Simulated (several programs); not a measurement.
**What each method gives for TlF (honeycomb monolayer)**

TlF as a honeycomb monolayer, relaxed with r2SCAN in the unnamed code, was computed with several methods. In-plane lattice: a = 3.898 Å, b = 3.898 Å, γ = 120.0°; thickness between the outer nuclei 0.98 Å. Around Tl lie 3 F at 2.46 Å; around F lie 3 Tl at 2.46 Å. No spin polarisation and no zero-point or thermal motion; the cell was built from a prototype and may be hypothetical.

```
Tl F
1.0
     3.89846    0.00000    0.00000
    -1.94923    3.37617    0.00000
     0.00000    0.00000   24.60000
Tl F
1 1
Direct
  0.33333 0.66667 0.31339
  0.66667 0.33333 0.35327
```
Periodic in the plane only; c spans the vacuum.

Gaps and times are for a single point on this cell. Times are rough, from shared hosts (AMD EPYC 7R13 Processor; Arm Neoverse V1; NVIDIA H100 80GB HBM3), and each method has its own mesh and cell size. PM6 (MOPAC), PM7 (MOPAC), GFN1-xTB (tblite), GFN2-xTB (tblite) treat a cluster of cells at its zone centre, which samples few k points: where these miss a band edge, the gap comes out too large for that reason alone. Gaps from k meshes are read at a limited set of points (mesh, symmetry points, PBE's band edges), so each method's own least gap may be somewhat smaller. xTB and the PM methods were fitted mostly to molecules, and can miss a solid's gap by electronvolts. Minimal bases can be far off for gaps. Times of the plane-wave ladder aren't listed, since it ran on unlike processors and cards. GLLB-SC's gap includes the derivative discontinuity. d marks a direct gap, i an indirect one (no mark: not told apart), a dash a value that wasn't computed or didn't pass its checks.

```csv
method,kind,gap (eV),atoms computed,processor time
PM7 (MOPAC),semi-empirical,9.59,cluster,–
GFN1-xTB (tblite),tight binding,3.15,cluster,–
GFN2-xTB (tblite),tight binding,6.90,cluster,–
PM6 (MOPAC),semi-empirical,4.49,cluster,–
light PBE (260 eV and a coarse mesh),light plane-wave,3.13 i,2,2.9 s
PBE/single zeta (GPAW),small basis,2.73 i,2,–
LDA,semilocal,3.13 i,2,–
PBE,semilocal,3.11 i,2,–
GLLB-SC (GPAW),model potential,6.11,2,–
r2SCAN,semilocal,3.63 i,2,–
PBE+SOC,semilocal,3.03 i,2,–
PBE0,hybrid,4.70 i,2,–
HSE06,hybrid,3.99 i,2,–
Hartree-Fock,exact exchange,8.34 i,2,–
LC-ωPBE,hybrid,8.33 i,2,–
HSE06+SOC,hybrid,3.91 i,2,–
```

Against HSE06 (3.99 eV) and with closed or daggered gaps left aside, the nearest gap at the points sampled is that of HSE06+SOC (-0.08 eV) and the farthest that of PM7 (MOPAC) (+5.60 eV). HSE06 is only a yardstick of convenience, and nearness to it can be luck.

Only the rows marked +SOC include spin-orbit coupling.
